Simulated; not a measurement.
**(10−10) slab of wurtzite AlP, 24.5 Å thick as cut, bare faces**

Wanted: surface relaxation, gap and band-edge positions (PBEsol and HSE06).

Method: density functional theory, PAW datasets, plane waves.

## 1. The starting cell

32 atoms (16 Al, 16 P); a = 6.338 Å, b = 3.862 Å, c = 37.525 Å, α = 90.00°, β = 90.00°, γ = 90.00°. All atoms were shaken off their sites by about 0.02 Å along each axis.

The runs, in order: (2) PBEsol relaxation at a 4×6×1 mesh, on 16 threads of Intel Xeon 6975P-C; (3) HSE06 single point at a 3×4×1 mesh, on 16 threads of Intel Xeon 6975P-C.

Coordinates:

```xyz
32
Lattice="0.0000 0.0000 6.3380 3.8617 0.0000 0.0000 0.0000 37.5249 0.0000" Properties=species:S:1:pos:R:3 pbc="T T T"
Al    0.0015    7.6098    0.0199
Al    1.9140   10.9776    6.3048
Al    0.0064   14.3051    6.3151
Al    1.9512   17.6590    6.3086
Al    0.0161   21.0061    0.0174
Al    1.9180   24.3762    6.3225
Al    3.8443   27.6676    6.2970
Al    1.9436   31.0281    0.0046
Al    1.9363    6.4575    3.1982
Al    0.0085    9.8113    3.1710
Al    1.9512   13.1783    3.1806
Al    3.8430   16.5531    3.2033
Al    1.9644   19.8800    3.1599
Al    3.8493   23.2485    3.1359
Al    1.9118   26.5919    3.1749
Al    0.0007   29.8912    3.1745
P     3.8416    7.6130    2.3262
P     1.9334   10.9472    2.4269
P     3.8524   14.3057    2.3402
P     1.9725   17.6533    2.3935
P     3.8510   21.0095    2.3716
P     1.9162   24.3381    2.3476
P     0.0309   27.6860    2.3603
P     1.9107   31.0238    2.3548
P     1.9653    6.4892    5.5444
P     3.8483    9.8315    5.5239
P     1.9240   13.1572    5.5254
P     3.8346   16.5556    5.5777
P     1.9092   19.8505    5.5174
P     3.8361   23.2103    5.5302
P     1.9780   26.5484    5.5371
P     0.0124   29.9072    5.5208
```

## 2. Relaxation of the positions (PBEsol)

The input, in.yaml:

```yaml
crystal:
  lattice:
    - [0.000000, 0.000000, 6.337990]
    - [3.861668, 0.000000, 0.000000]
    - [0.000000, 37.524891, 0.000000]
  atoms:
    - { symbol: Al, position: [0.003135, 0.000382, 0.202794] }
    - { symbol: Al, position: [0.994769, 0.495644, 0.292542] }
    - { symbol: Al, position: [0.996381, 0.001653, 0.381216] }
    - { symbol: Al, position: [0.995363, 0.505269, 0.470595] }
    - { symbol: Al, position: [0.002748, 0.004169, 0.559790] }
    - { symbol: Al, position: [0.997557, 0.496677, 0.649600] }
    - { symbol: Al, position: [0.993534, 0.995507, 0.737312] }
    - { symbol: Al, position: [0.000723, 0.503298, 0.826867] }
    - { symbol: Al, position: [0.504604, 0.501409, 0.172086] }
    - { symbol: Al, position: [0.500317, 0.002204, 0.261461] }
    - { symbol: Al, position: [0.501831, 0.505279, 0.351187] }
    - { symbol: Al, position: [0.505405, 0.995160, 0.441123] }
    - { symbol: Al, position: [0.498563, 0.508681, 0.529783] }
    - { symbol: Al, position: [0.494777, 0.996797, 0.619550] }
    - { symbol: Al, position: [0.500925, 0.495076, 0.708647] }
    - { symbol: Al, position: [0.500868, 0.000188, 0.796570] }
    - { symbol: P, position: [0.367031, 0.994807, 0.202879] }
    - { symbol: P, position: [0.382907, 0.500658, 0.291733] }
    - { symbol: P, position: [0.369233, 0.997600, 0.381232] }
    - { symbol: P, position: [0.377641, 0.510790, 0.470443] }
    - { symbol: P, position: [0.374193, 0.997250, 0.559883] }
    - { symbol: P, position: [0.370409, 0.496217, 0.648585] }
    - { symbol: P, position: [0.372411, 0.007992, 0.737803] }
    - { symbol: P, position: [0.371534, 0.494783, 0.826752] }
    - { symbol: P, position: [0.874789, 0.508913, 0.172931] }
    - { symbol: P, position: [0.871556, 0.996528, 0.261999] }
    - { symbol: P, position: [0.871788, 0.498227, 0.350625] }
    - { symbol: P, position: [0.880047, 0.993002, 0.441191] }
    - { symbol: P, position: [0.870536, 0.494403, 0.528995] }
    - { symbol: P, position: [0.872547, 0.993367, 0.618532] }
    - { symbol: P, position: [0.873639, 0.512225, 0.707487] }
    - { symbol: P, position: [0.871060, 0.003211, 0.796997] }
kpoints:
  mp_grid: { grid: [4, 6, 1] }
hamiltonian:
  xc: pbesol
scf:
  occupations: { method: fermi_dirac, width: 0.01 }
relax:
  f_tol: 0.03
  max_steps: 80
  escape_saddle: false
  adjacent_minimum: "off"
output:
  forces: true
  eigenvalues: true
  populations: true
```

Launch:

```console
$ dft run in.yaml --threads 16 --pin off --max-ram 34200MiB --runs-dir r --events-out ev --progress --plain
```

After this run come: HSE06 on the final geometry.

What does the calculation give? Wanted: for each run, top filled to lowest empty; top filled below vacuum.

The runs gave:

```
             level                    time  k points  top filled to lowest empty (eV)  top filled below vacuum (eV)
PBEsol, relaxation   35 s (16 CPU threads)     4×6×1                             1.72                          5.69
             HSE06  2 min (16 CPU threads)     3×4×1                             2.51                          6.20
```

```
     quantity                             value
   relaxation  6 recorded steps, 1.74 eV gained
largest shift                      0.69 Å (Al9)
   mean bonds                      Al–P 2.367 Å
```

**In words.** The relaxation lowers the energy by 1.74 eV; the largest shift is 0.69 Å (Al9). Rows on different k points differ by sampling as well as by level.
